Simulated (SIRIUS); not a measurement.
## Si3S under changes of volume

One of the cells (14.284 Å³/atom); the others are scaled copies at fixed shape and fractional positions:

```
Si S
1.0
     2.96436    0.00000    0.00000
    -1.48218    2.56721    0.00000
     0.00000    0.00000    7.50795
Si S
3 1
Direct
  0.00000 0.00000 0.69888
  0.00000 0.00000 0.30112
  0.33333 0.66667 0.00000
  0.33333 0.66667 0.50000
```

The cell was built by a generator and needn't be a form met in nature.

- Program: SIRIUS 7.12.0
- Functional: PBE
- Potentials or basis: PseudoDojo 0.4.1 PBE standard (scalar relativistic)
- Cutoff: 725 eV
- Density cutoff: 2900 eV
- k mesh: 10 × 10 × 4
- Occupations: fermi-dirac, width 0.05 eV
- Spin: no spin polarisation

```tsv
volume (Å³/atom)	energy over the lowest point (meV/atom)	pressure (GPa)	largest force (eV/Å)
13.164	?	?	?
13.444	155.68	25.0	4.647
13.724	114.96	21.8	4.435
14.284	48.88	16.3	4.022
14.564	22.48	13.9	3.817
14.844	0.00	11.7	3.617
```

Q: What does the run at 13.164 Å³/atom give?

A: Energy over the lowest point 202.32 meV/atom; pressure 28.5 GPa; largest force 4.867 eV/Å.

Worked out: A Birch-Murnaghan fit of order 3 (a polynomial in V^(-2/3)) to the other rows has no minimum within the range. It gives 202.26 meV/atom at 13.164 Å³/atom, against the run's 202.32, and -dE/dV = 28.5 GPa, against 28.5.

Energies are extrapolated to zero smearing.

Caveats: forces of over 1 eV/Å show positions far from the minimum, so gaps and moduli don't describe the material at rest.

Timing: 6 timed runs behind this (PBE single point; inputs of 4 atoms) took 20 to 24 s of wall time each (median 23 s), on one thread of AMD EPYC 9R45 (Zen 5). The hosts were shared with other jobs.
